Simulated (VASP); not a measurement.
# Cl (Pm-3m) in VASP: notebook

Runs on Cl. Level: PBE. Tasks: single point.

All numbers are computed with VASP 6.6.1; they aren't measurements. Logs are shortened: lines on timing, memory, paths and dates and some standing lists are left out, and cuts for length are marked.

## (1) The structure

The structure is cubic, space group Pm-3m (No. 221). The conventional cell has a = 2.860 Å, b = 2.860 Å, c = 2.860 Å, α = 90.00°, β = 90.00°, γ = 90.00°. Cl (site symmetry m-3m) is surrounded by 6 Cl at 2.86 Å.

The real solid is made of molecules; this cell is a model form.

## (2) Single point, PBE

Input file INCAR:

```
SYSTEM = Cl
ALGO = Normal
EDIFF = 1E-7
ENCUT = 520
GGA = PE
ISIF = 2
ISMEAR = -1
LASPH = .True.
LCHARG = .False.
LREAL = .False.
LWAVE = .False.
NBANDS = 10
NELM = 100
PREC = Accurate
SIGMA = 0.05
```

Input file KPOINTS:

```
k-points
0
Gamma
  18 18 18
  0 0 0
```

Input file POSCAR:

```
Cl
1.0
    2.8604578128      0.0000000000      0.0000000000
    0.0000000000      2.8604578128      0.0000000000
    0.0000000000      0.0000000000      2.8604578128
Cl
1
Direct
    0.0000000000      0.0000000000      0.0000000000
```

Potentials or basis: VASP PAW PBE potentials, release 64 (Cl).

Started as:

```
cat potpaw_PBE.64/Cl/POTCAR > POTCAR
mpirun -np 1 vasp_std > vasp.out
```

OUTCAR:

```text
SYSTEM = Cl
   EDIFF = 1E-7
   ENCUT = 520
   GGA = PE
   ISIF = 2
   ISMEAR = -1
   LASPH = .True.
   LREAL = .False.
   NELM = 100
   PREC = Accurate

 ion  position               nearest neighbor table
   1  0.000  0.000  0.000-

  LATTYP: Found a simple cubic cell.
 ALAT       =     2.8604578128

  Lattice vectors:

 A1 = (   2.8604578128,   0.0000000000,   0.0000000000)
 A2 = (   0.0000000000,   2.8604578128,   0.0000000000)
 A3 = (   0.0000000000,   0.0000000000,   2.8604578128)

Analysis of symmetry for initial positions (statically):
=====================================================================
 Subroutine PRICEL returns:
 Original cell was already a primitive cell.

 Routine SETGRP: Setting up the symmetry group for a
 simple cubic supercell.

 Subroutine GETGRP returns: Found 48 space group operations
 (whereof 48 operations were pure point group operations)
 out of a pool of 48 trial point group operations.

The static configuration has the point symmetry O_h .

Analysis of symmetry for dynamics (positions and initial velocities):
=====================================================================
 Subroutine PRICEL returns:
 Original cell was already a primitive cell.

 Routine SETGRP: Setting up the symmetry group for a
 simple cubic supercell.

 Subroutine GETGRP returns: Found 48 space group operations
 (whereof 48 operations were pure point group operations)
 out of a pool of 48 trial point group operations.

The dynamic configuration has the point symmetry O_h .

 Subroutine INISYM returns: Found 48 space group operations
 (whereof 48 operations are pure point group operations),
 and found     1 'primitive' translations

----------------------------------------------------------------------------------------

                                     Primitive cell

  volume of cell :      23.4049

  direct lattice vectors                    reciprocal lattice vectors
     2.860457813  0.000000000  0.000000000     0.349594389  0.000000000  0.000000000
     0.000000000  2.860457813  0.000000000     0.000000000  0.349594389  0.000000000
     0.000000000  0.000000000  2.860457813     0.000000000  0.000000000  0.349594389

  length of vectors
     2.860457813  2.860457813  2.860457813     0.349594389  0.349594389  0.349594389

  position of ions in fractional coordinates (direct lattice)
[... 75 lines left out ...]
   ENCUT  =  520.0 eV  38.22 Ry    6.18 a.u.   5.32  5.32  5.32*2*pi/ulx,y,z
   NELM   =    100;   NELMIN=  2; NELMDL= -5     # of ELM steps
   EDIFF  = 0.1E-06   stopping-criterion for ELM
   LREAL  =      F    real-space projection
   EDIFFG = 0.1E-05   stopping-criterion for IOM
   NSW    =      0    number of steps for IOM
   IBRION =     -1    ionic relax: 0-MD 1-quasi-New 2-CG
   NFREE  =      0    steps in history (QN), initial steepest desc. (CG)
   ISIF   =      2    stress and relaxation
   ISYM   =      2    0-nonsym 1-usesym 2-fastsym
   POTIM  = 0.5000    time-step for ionic-motion
   TEBEG  =    0.0;   TEEND  =   0.0 temperature during run
   PSTRESS=    0.0 pullay stress
   NELECT =       7.0000    total number of electrons
   NUPDOWN=      -1.0000    fix difference up-down
   EMIN   =  10.00;   EMAX   =-10.00  energy-range for DOS
   EFERMI =   0.00;   METHOD = LEGACY
   ISMEAR =    -1;   SIGMA  =   0.05  broadening in eV -4-tet -1-fermi 0-gaus
   EFERMI_NEDOS =   21; number of points for ismear=-14 and -15
   IALGO  =     38    algorithm
   IMIX   =      4    mixing-type and parameters
     AMIX     =   0.40;   BMIX     =  1.00
     AMIX_MAG =   1.60;   BMIX_MAG =  1.00
  volume/ion in A,a.u.               =      23.40       157.94
  Fermi-wavevector in a.u.,A,eV,Ry     =   1.094810  2.068890 16.308055  1.198608
  Thomas-Fermi vector in A             =   2.231121
   LORBIT       =      0    0 simple, 1 ext, 2 COOP (PROOUT), +10 PAW based schemes
   GGA     = PE    functional components
   LHFCALC =     F    Hartree Fock is set to
   AEXX    =    0.0000 exact exchange contribution
   IVDW    =     0    specifies the selected vdW correction
   LEPSILON=     F    determine dielectric tensor
   LRPA    =     F    only Hartree local field effects (RPA)
 non-spin polarized calculation
  energy-cutoff  :      520.00
  volume of cell :       23.40
 maximum number of plane-waves:       651
 NGX is ok and might be reduce to    24
   NGX = 11   NGY = 11   NGZ = 11

 number of electron       7.0000001 magnetization

 Free energy of the ion-electron system (eV)
  ---------------------------------------------------
  ext. energy  EPLUGINS =         0.00000000
  ---------------------------------------------------
  free energy    TOTEN  =        -1.17821358 eV

  energy without entropy =       -1.16738621  energy(sigma->0) =       -1.17279989

 E-fermi :   1.3740     XC(G=0):  -8.8964

 val. band max:        1.3512835682   @ k =   0.3333   0.2778   0.1111
 cond. band min:       1.3754136655   @ k =   0.1111   0.1111   0.0000
 fundamental gap:      0.0241300973
 Fermi energy:         1.3739616949

 k-point     1 :       0.0000    0.0000    0.0000
  band No.  band energies     occupation
      1     -14.3620      2.00000
      2       1.2477      1.85191
      3       1.2477      1.85191
      4       1.2477      1.85191
      5       9.5888      0.00000
      6      11.6583      0.00000
      7      11.6583      0.00000
      8      22.0536      0.00000
      9      22.0536      0.00000
     10      22.0536      0.00000
[... 287 lines left out ...]
 k-point    24 :       0.3333    0.1111    0.0000
  band No.  band energies     occupation
      1     -13.4810      2.00000
      2      -2.5187      2.00000
      3       0.9906      1.99906
      4       1.7437      0.00123
      5      11.9955      0.00000
      6      13.2394      0.00000
      7      14.8674      0.00000
      8      17.5884      0.00000
      9      17.6404      0.00000
     10      21.6186      0.00000

 [... further k-points ...]
[... 5 lines left out ...]
  --------------------------------------------------------------------------------------
  -------------------------------------------------------------------------------------
  Total       -0.0110580     -0.0110580     -0.0110580     -0.0000000     -0.0000000      0.0000000
  in kB       -0.7569698     -0.7569698     -0.7569698     -0.0000000     -0.0000000      0.0000000
  external PRESSURE =      -0.7569698 kB  Pullay stress =       0.0000000 kB

 VOLUME and BASIS-vectors are now :
 -----------------------------------------------------------------------------
  energy-cutoff  :      520.00
  volume of cell :       23.40
      direct lattice vectors                 reciprocal lattice vectors
     2.860457813  0.000000000  0.000000000     0.349594389  0.000000000  0.000000000
     0.000000000  2.860457813  0.000000000     0.000000000  0.349594389  0.000000000
     0.000000000  0.000000000  2.860457813     0.000000000  0.000000000  0.349594389

 POSITION                                       TOTAL-FORCE (eV/Angst)
 -----------------------------------------------------------------------------------
      0.00000      0.00000      0.00000         0.000000      0.000000      0.000000
 -----------------------------------------------------------------------------------
    total drift:                               -0.000000      0.000000      0.000000

  FREE ENERGIE OF THE ION-ELECTRON SYSTEM (eV)
  ---------------------------------------------------
  free  energy   TOTEN  =        -1.1782135794 eV

  energy  without entropy=       -1.1673862095  energy(sigma->0) =       -1.17279989
```

stdout:

```text
POSCAR found type information on POSCAR Cl
 POSCAR found :  1 types and       1 ions
 scaLAPACK will be used
 LDA part: xc-table for (Slater+PW92), standard interpolation
 POSCAR, INCAR and KPOINTS ok, starting setup
 FFT: planning ... GRIDC
 FFT: planning ... GRID_SOFT
 FFT: planning ... GRID
 WAVECAR not read
 entering main loop
```

Wall time 11 s (1 thread of Intel Xeon 6975P-C (Granite Rapids), shared host); peak memory 0.16 GiB.

Results:

* Free energy: -1.1782 eV
* Pressure: -0.1 GPa
* Band gap on the k mesh: none (metal or under the smearing width)

Caveat: an odd number of electrons without spin polarisation forces a metal; a magnetic or distorted state may lie lower.

## (3) Single point, PBE (volume scaled by 0.95)

Input file INCAR:

```
SYSTEM = Cl
PREC = Accurate
ENCUT = 520
EDIFF = 1E-6
ISMEAR = -1
SIGMA = 0.05
LREAL = .False.
LASPH = .True.
NELM = 60
ALGO = Normal
ISIF = 2
LWAVE = .False.
LCHARG = .False.
GGA = PE
NBANDS = 10
```

Input file KPOINTS:

```
Automatic mesh
0
Gamma
  18 18 18
  0 0 0
```

Input file POSCAR:

```
Cl
1.0
    2.8119661091      0.0000000000      0.0000000000
    0.0000000000      2.8119661091      0.0000000000
    0.0000000000      0.0000000000      2.8119661091
Cl
1
Direct
    0.0000000000      0.0000000000      0.0000000000
```

Potentials or basis: VASP PAW PBE potentials, release 64 (Cl).

Started as:

```
cat potpaw_PBE.64/Cl/POTCAR > POTCAR
mpirun -np 1 vasp_std > vasp.out
```

Wall time 9.1 s (1 thread of Intel Xeon 6975P-C (Granite Rapids), shared host); peak memory 0.16 GiB.

It converged, with:

- Free energy: -1.1714 eV
- Pressure: 1.9 GPa
- Band gap on the k mesh: none (metal or under the smearing width)

Levels at points of the mesh, in eV from the Fermi level:
| k point | band 1 | band 2 | band 3 | band 4 | band 5 | band 6 | band 7 | band 8 | band 9 |
| --- | --- | --- | --- | --- | --- | --- | --- | --- | --- |
| (0.00, 0.00, 0.00) | -16.10 | -0.14 | -0.14 | -0.14 | 8.37 | 10.10 | 10.10 | 20.95 | 20.95 |
| (0.50, 0.00, 0.00) | -14.88 | -5.41 | 0.52 | 0.52 | 11.69 | 11.90 | 13.48 | 15.19 | 15.19 |
| (0.50, 0.50, 0.00) | -13.74 | -4.19 | -4.19 | 1.10 | 6.30 | 13.68 | 16.64 | 16.64 | 18.69 |
| (0.50, 0.50, 0.50) | -12.65 | -3.18 | -3.18 | -3.18 | 8.82 | 8.82 | 8.82 | 14.29 | 25.06 |

Caveat: an odd number of electrons without spin polarisation forces a metal; a magnetic or distorted state may lie lower.
